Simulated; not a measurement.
BaCd under strong compression

```
Ba Cd
1.0
     4.25197    0.00000    0.00000
     0.00000    4.25197    0.00000
     0.00000    0.00000    4.25197
Ba Cd
1 1
Direct
  0.00000 0.00000 0.00000
  0.50000 0.50000 0.50000
```

The base volume is that of a database entry, with shape and atoms relaxed on PAW files at held volume, so it needn't be at zero pressure; the structure needn't be the stable phase, at rest or compressed.

Its volume is scaled, and at each volume shape and atoms are relaxed on PAW files; all methods then take that cell.

All numbers are PBE results (scalar-relativistic) from the program, with a Γ-centred 9×9×9 k mesh, Fermi–Dirac smearing of 0.05 eV, no spin polarisation. Methods: LAPW: all electrons, basis error target 1 meV/atom; PAW: frozen-core files, cutoff 420 eV; crystal datasets: all electrons, by PAW datasets that the program makes for each cell.

Energies are extrapolated to zero smearing and count from the unscaled cell; pressure is positive in compression; gaps take the mesh and a band path. No temperature or zero-point motion is included.

Spin–orbit coupling is left out, which matters for the heavy atoms.

```tsv
V/V0	V (Å³/atom)	P LAPW (GPa)	ΔE LAPW (eV/atom)	P PAW − LAPW (GPa)	ΔE PAW − LAPW (meV/atom)	space group	shortest distance (Å)
1.00	38.44	0.04	0.000	0.00	0.0	Pm-3m	3.682
0.80	30.75	7.50	0.149	0.00	-0.1	Pm-3m	3.418
0.65	24.98	22.6	0.648	0.00	-0.2	Pm-3m	3.190
0.45	17.30	91.7	?	0.04	0.8	Pm-3m	2.822
```

(1) Give the missing entry: row "0.45", column "ΔE LAPW (eV/atom)".

(2) At the smallest volume, how far do crystal datasets lie from LAPW in pressure?

## Answers

(1) 2.993.

(2) crystal datasets: 0.00 GPa, on a LAPW pressure of 91.7 GPa.

Cost: 9 timed runs behind this (inputs of 2 atoms) took 5.6 to 18 s of wall time each (median 10 s), on one thread of Intel Xeon Platinum 8259CL (Skylake/Cascade Lake). Launch command: `dft run input.yaml --threads 1 --pin off --max-ram 2048MiB --backend cpu --events-out ev --progress --plain --runs-dir out`. The hosts were shared, so the times are rough. The program was a development build.
